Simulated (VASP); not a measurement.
**Ni5C2: single point with optB86b-vdW**

Ni5C2, a slab with vacuum:

```
Ni C
1.0
     2.49200    0.00000    0.00000
    -1.24600    2.15814    0.00000
     0.00000    0.00000   23.83600
Ni C
5 2
Direct
  0.00000 0.00000 0.27270
  0.33333 0.66667 0.35803
  0.66667 0.33333 0.44336
  0.00000 0.00000 0.52870
  0.33333 0.66667 0.61403
  0.33333 0.66667 0.72730
  0.66667 0.33333 0.72730
```

The cell was built by a generator and needn't be a form met in nature.

```json
{
  "Program": "VASP 6.6.1",
  "Task": "single point",
  "Functional": "optB86b-vdW",
  "Potentials or basis": "VASP PAW PBE potentials, release 64 (Ni, C)",
  "Cutoff": "520 eV",
  "k mesh": "12 × 12 × 1",
  "Occupations": "fermi-dirac, width 0.05 eV",
  "Spin": "collinear spin, ferromagnetic start",
  "Starting moments": "[1.0, 1.0, 1.0, 1.0, 1.0, 0.0, 0.0] μB",
  "Further INCAR settings": "ALGO = Normal; EDIFF = 1e-06; NBANDS = 42"
}
```

```
Largest force                                         : 0.318 eV/Å
Band gap on the k mesh                                : none (metal or under the smearing width)
Net moment                                            : 3.35 μB per cell
Site moments                                          : Ni +0.68, +0.69, +0.67, +0.70, +0.65; C -0.01, +0.01 μB
Valence electrons inside the program's atomic spheres : Ni 9.18, 9.30, 9.31, 9.21; C 2.61, 2.60
```

Forces in eV/Å, atoms in the order of the input:
```
Ni   0.000  0.000  0.318
Ni   0.000  0.000 -0.112
Ni   0.000  0.000  0.020
Ni   0.000  0.000  0.083
Ni   0.000  0.000 -0.272
C    0.000  0.000 -0.101
C    0.000  0.000  0.064
```

Levels at points of the mesh, in eV from the Fermi level:
Spin up:
```csv
k point,band 27,band 28,band 29,band 30,band 31,band 32,band 33,band 34,band 35,band 36
"(0.00, 0.00, 0.00)",-1.24,-1.00,-1.00,-0.71,-0.71,-0.61,-0.61,-0.19,0.82,3.31
"(0.50, 0.00, 0.00)",-0.53,-0.38,-0.38,0.26,1.05,1.79,2.34,2.60,2.75,5.91
```
Spin down:
```tsv
k point	band 24	band 25	band 26	band 27	band 28	band 29
(0.00, 0.00, 0.00)	-0.67	-0.67	-0.57	-0.57	-0.34	-0.34
(0.50, 0.00, 0.00)	0.16	0.21	0.21	0.30	0.40	0.41
```

It took 9.8 min on 1 thread of AMD EPYC 9R14 (Zen 4) (shared host), peak memory 0.74 GiB.

Caveat: the PAW data sets were made with another functional, which shifts forces and pressure a little.
